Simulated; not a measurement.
## Energy ranking of Mg2TiN2 structures

Method: DFT PBE, scalar-relativistic, plane waves, PAW. All cells share a 420 eV cutoff and Γ-centred k meshes spaced at most about 0.3 Å⁻¹ (about 0.25 or finer for metals, 2π included). Spin is collinear in cells that carry moments; the others ran without spin or lost their moments.

Energies over the elements count from the elements' standard structures at the same level (N₂ as a molecule), with no fitted energy shifts.

These are static total energies at zero pressure. The comparison covers the computed candidates alone. Kohn–Sham gaps at this level usually fall short of measured ones. The magnetic state reached may not be the lowest.

Invented guesses were relaxed alike, and ends that match in structure, energy and magnetic state were merged. ΔE counts from the first row. Coordination counts N atoms around Mg and Ti (those within 1.25 times the shortest such distance or 1.15 times the sum of covalent radii; the shortest distance is added where it is long for a bond; a slash parts the counts of unlike sites). The ends were matched against large subsets of the Crystallography Open Database and the Materials Project, so a missing match doesn't prove that a structure is unreported.

| # | reached from | type and space group | atoms | Å³/atom | coordination | ΔE (meV/atom) | gap on mesh (eV) | moments | in databases |
| --- | --- | --- | --- | --- | --- | --- | --- | --- | --- |
| 1 | Pr2SO2 type (P-3m1) | P-3m1 (No. 164) | 5 | 12.2 | Mg 3, Ti 6 | 0 | 0.00 | none | no match |
| 2 | random cell | P4mm (No. 99) | 5 | 17.9 | Mg 4/4 from 3.0 Å, Ti 4 | 609 | 0.18 | none | no match |
| 3 | random cell | P-3m1 (No. 164) | 5 | 14.2 | Mg 3, Ti 2 | 1023 | 0.00 | none | no match |
| 4 | GdFe2B2 type (I4/mmm) | ThCr2Si2, I4/mmm (No. 139) | 5 | 12.6 | Mg 4, Ti 8 from 2.9 Å | 1171 | 0.00 | parallel, 1.6 μB | no match |
| 5 | LaMg2Si2 type (P4/mmm) | P4/mmm (No. 123) | 5 | 13.6 | Mg 4, Ti 8 from 3.1 Å | 1852 | 0.00 | parallel, 1.3 μB | no match |
| 6 | random cell | P6/mmm (No. 191) | 5 | 16.0 | Mg 6 from 2.5 Å, Ti 2 | 1883 | 0.00 | none | no match |

The lowest: Space group P-3m1 (No. 164), trigonal, a = 3.052 Å, c = 7.589 Å. Around Mg lie 3 N at 2.16 Å and 3 Ti at 3.00 Å; Ti has 6 N at 2.13 Å and 6 Mg at 3.00 Å; N has 3 Ti at 2.13 Å and 3 Mg at 2.16 Å. Its energy over the elements is −0.99 eV/atom. Whether it is stable depends on the other phases of the system, which aren't compared here. An observed structure of this formula, if there is one, may be missing.

```cif
data_structure
_symmetry_space_group_name_H-M 'P 1'
_symmetry_Int_Tables_number 1
_cell_length_a 3.0522
_cell_length_b 3.0522
_cell_length_c 7.5892
_cell_angle_alpha 90.000
_cell_angle_beta 90.000
_cell_angle_gamma 120.000
_cell_volume 61.23
loop_
_atom_site_label
_atom_site_type_symbol
_atom_site_fract_x
_atom_site_fract_y
_atom_site_fract_z
_atom_site_occupancy
Mg1 Mg 0.66667 0.33333 0.67936 1
Mg2 Mg 0.33333 0.66667 0.32064 1
Ti1 Ti 0.00000 0.00000 0.00000 1
N1 N 0.33333 0.66667 0.84334 1
N2 N 0.66667 0.33333 0.15666 1
```

The second: Space group P4mm (No. 99), tetragonal, a = 4.014 Å, c = 5.552 Å. Around Mg on its first site lie 4 N at 2.01 Å and 4 Ti at 2.87 Å; around Mg on its second site lie 1 Ti at 2.64 Å, 1 Ti at 2.91 Å and 4 N at 2.98 Å; around Ti lie 4 N at 2.05 Å, 1 Mg at 2.64 Å and 5 Mg at 2.87–2.91 Å; N is surrounded by 2 Mg at 2.01 Å, 2 Ti at 2.05 Å, 4 N at 2.84 Å and 2 Mg at 2.98 Å. Counting N atoms around Mg and Ti, the first has Mg 3, Ti 6 and the second has Mg 4/4 from 3.0 Å, Ti 4. Cells relaxed within their symmetry can be saddle points.

```cif
data_structure
_symmetry_space_group_name_H-M 'P4mm'
_symmetry_Int_Tables_number 99
_cell_length_a 4.0136
_cell_length_b 4.0136
_cell_length_c 5.5520
_cell_angle_alpha 90.000
_cell_angle_beta 90.000
_cell_angle_gamma 90.000
_cell_volume 89.44
loop_
_atom_site_label
_atom_site_type_symbol
_atom_site_symmetry_multiplicity
_atom_site_Wyckoff_symbol
_atom_site_fract_x
_atom_site_fract_y
_atom_site_fract_z
_atom_site_occupancy
Mg1 Mg 1 a 0.00000 0.00000 0.47103 1
Mg2 Mg 1 b 0.50000 0.50000 0.86718 1
Ti1 Ti 1 b 0.50000 0.50000 0.39119 1
N1 N 2 c 0.50000 0.00000 0.46951 1
```

Some structure types and database cells were kept out of the candidates from the start, so a known form may be missing.
